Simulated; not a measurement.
**ZnF2: the cell at several levels of theory**

An exercise on one series of results from a longer session: the logs are not shown, and one member is left open.

Code: an electronic-structure code. PAW datasets, plane waves, zero pressure. The calculation is spin-unpolarised, and the structure need not be a phase that has been made.

## The system as given

In-plane lattice: a = 2.401 Å, b = 2.401 Å, γ = 120.0°; thickness between the outer nuclei 1.95 Å. Near Zn stand 6 F at 1.70 Å; near F stand 3 Zn at 1.70 Å.

Coordinates:

```xyz
3
Lattice="2.4011 0.0000 0.0000 -1.2006 2.0794 0.0000 0.0000 0.0000 18.0000" Properties=species:S:1:pos:R:3 pbc="T T F"
Zn    0.0000    0.0000    9.0000
F     0.0000    1.3863    9.9757
F     1.2006    0.6931    8.0243
```
Periodic in the plane only; c spans the vacuum.

Set-up of the first run:

input.yaml

```yaml
crystal:
  lattice:
    - [2.40110782, 0.0, 0.0]
    - [-1.20055391, 2.0794203693, 0.0]
    - [0.0, 0.0, 18.0]
  atoms:
    - { symbol: Zn, position: [0.0, 0.0, 0.5] }
    - { symbol: F, position: [0.3333333333, 0.6666666667, 0.5542034121] }
    - { symbol: F, position: [0.6666666667, 0.3333333333, 0.4457965879] }
  periodic: [true, true, false]
kpoints:
  mp_grid: { grid: [12, 12, 1] }
hamiltonian:
  xc: pbe
scf:
  occupations: { method: fermi_dirac, width: 0.02 }
relax:
  f_tol: 0.005
  cell: {}
```

Steps of the session up to this table: Relaxing with PBE; Relaxing with r2SCAN; Relaxation with PBEsol; Relaxing with LDA; Relaxation with HSE06.

One table of the session follows, with a row left open; its other results are not shown here.

```
 level  a (Å)  area (Å²/atom)
   PBE  3.176           2.912
r2SCAN  3.117           2.805
PBEsol  3.120           2.809
   LDA      ?               ?
 HSE06  3.147           2.859
```

Q: Estimate the row for LDA from the others.

The run gave: a (Å): 3.072; area (Å²/atom): 2.723. In the column «a (Å)» it is the lowest.

In words: From the start to the first minimum the area moved by +74.9 %. The area runs from LDA (least) to PBE (most), a spread of 6.9 %, or 3.4 % in length if all axes shared it alike. The meshes differ: PBE 12×12×1, r2SCAN 12×12×1, PBEsol 12×12×1, LDA 12×12×1, HSE06 6×6×1.

To keep in mind: Warnings in the runs' records: band table not solved further, slab cell height set.

Wall times with 3 atoms in the input: PBEsol relaxation, 6.4 s; LDA relaxation, 6.5 s; r2SCAN relaxation, 6.6 s; PBE relaxation, 15 s; HSE06 relaxation, 73 s. They ran on one NVIDIA H100 GPU, with 2 threads of AMD EPYC 7R13 (Zen 3). Each time covers all that its run computed. The hosts were shared with other jobs. The program was a development build.
